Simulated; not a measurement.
Theory: DFT PBE, scalar-relativistic, plane waves, PAW. Cutoff 420 eV, Γ-centred meshes of about 0.25 Å⁻¹ or finer for metals and 0.3 Å⁻¹ for insulators (2π included), Gaussian smearing. No spin polarisation.

A search over trial structures of SiC3 gave this relaxed cell.

Space group R-3m:H (No. 166). a = 5.632 Å, b = 5.632 Å, c = 9.984 Å, α = 90.00°, β = 90.00°, γ = 120.00°
```json
{"atom": "Si", "site": "6c", "symmetry": "3m", "x": "0.3333", "y": "0.6667", "z": "0.2897"}
{"atom": "C", "site": "18h", "symmetry": ".m", "x": "0.7088", "y": "0.8544", "z": "0.0004"}
```

Question: Does it survive phonon and random-displacement tests?

Answer: As far as tested, yes. The phonons on a 2×2×2 q mesh of the computed 8-atom cell show no imaginary mode. After random moves of the atoms it relaxes back. The optical modes at Γ run from 311 to 1419 cm⁻¹ without the long-range field that lifts LO modes in polar insulators, and the highest mode on the mesh lies at 1423 cm⁻¹. Si has 3 C at 1.88 Å and 1 Si at 2.46 Å; around C lie 2 C at 1.42 Å and 1 Si at 1.88 Å.

Wall-clock times, where recorded: PBE cell relaxation (8 atoms), 17 s on one thread; PBE phonon run, 3.1 min on 3 threads. They ran on Arm Neoverse V2. Each time covers all that its run computed. The hosts were shared, so the times are rough. The program was a development build.
